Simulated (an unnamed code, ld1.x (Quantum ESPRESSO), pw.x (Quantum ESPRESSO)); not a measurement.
# pw.x on diamond Ir: one setting changed

Potential: norm-conserving Troullier–Martins (Kleinman–Bylander form), ld1.x (Quantum ESPRESSO) 7.5, PBE; core [Xe] 4f14, reference 5d7 6s2 6p0; waves: 6p (bound, empty): rc 2.35 bohr; 5d (bound): rc 2.00 bohr; 5f channel at 0.35 Ry: rc 1.85 bohr; 6s (bound): rc 2.20 bohr; local part: the s channel; core correction: none.

The reference run (k-mesh 8³, cutoffs 55/220 Ry, Fermi–Dirac 0.01 Ry, mixing_beta 0.4, conv_thr 1e-9, no spin) gives 2.03 GPa at 21.558 Å³/atom, where all-electron LAPW gives 0.45 GPa. This run, with its own iteration cap, changes conv_thr to 1.0, a wrong or extreme entry chosen on purpose.

```
&control
  calculation='scf', prefix='x', pseudo_dir='./', outdir='./tmp', tstress=.true., disk_io='none'
/
&system
  ibrav=0, nat=2, ntyp=1, ecutwfc=55, ecutrho=220, nbnd=17,
  occupations='smearing', smearing='fd', degauss=0.01
/
&electrons
  conv_thr=1, mixing_beta=0.4, electron_maxstep=70
/
ATOMIC_SPECIES
Ir 1.0 Ir.UPF
CELL_PARAMETERS angstrom
  0.00000000 2.78314707 2.78314707
  2.78314707 0.00000000 2.78314707
  2.78314707 2.78314707 0.00000000
ATOMIC_POSITIONS crystal
Ir 0.0000 0.0000 0.0000
Ir 0.2500 0.2500 0.2500
K_POINTS automatic
8 8 8 0 0 0
```

```bash
pw.x < Ir.scf.in > Ir.scf.out
```

Problem. How does the run end?

Solution. It converges in 1 iterations; the free energy moves by +12.4 meV/atom and the pressure by -2.96 GPa. The result is not a property of the crystal.

```
Message from routine setup:
     using ibrav=0 with symmetry is DISCOURAGED, use correct ibrav instead
     lattice parameter (alat)  =       7.4379  a.u.
     unit-cell volume          =     290.9612 (a.u.)^3
     number of electrons       =        18.00
     number of Kohn-Sham states=           17
     kinetic-energy cutoff     =      55.0000  Ry
     charge density cutoff     =     220.0000  Ry
     scf convergence threshold =      1.0E+00
     Exchange-correlation= PBE
     number of k points=    29  Fermi-Dirac smearing, width (Ry)=  0.0100
     iteration #  1     ecut=    55.00 Ry     beta= 0.40
     c_bands:  1 eigenvalues not converged
     the Fermi energy is    11.1627 ev
!    total energy              =     -81.16986915 Ry
     estimated scf accuracy    <       0.03321515 Ry
     smearing contrib. (-TS)   =      -0.00926296 Ry
     The total energy is F=E-TS. E is the sum of the following terms:
     one-electron contribution =       4.21519470 Ry
     hartree contribution      =      12.62487388 Ry
     xc contribution           =     -15.03839281 Ry
     ewald contribution        =     -82.96228197 Ry
     convergence has been achieved in   1 iterations
          total   stress  (Ry/bohr**3)                   (kbar)     P=       -9.35
     Message from routine punch:
     Nothing written, as per user request (disk_io='none')
```

The run took about 5.4 s on one core of a shared host (Neoverse-V1, 32 threads, 247 GiB, load 46).
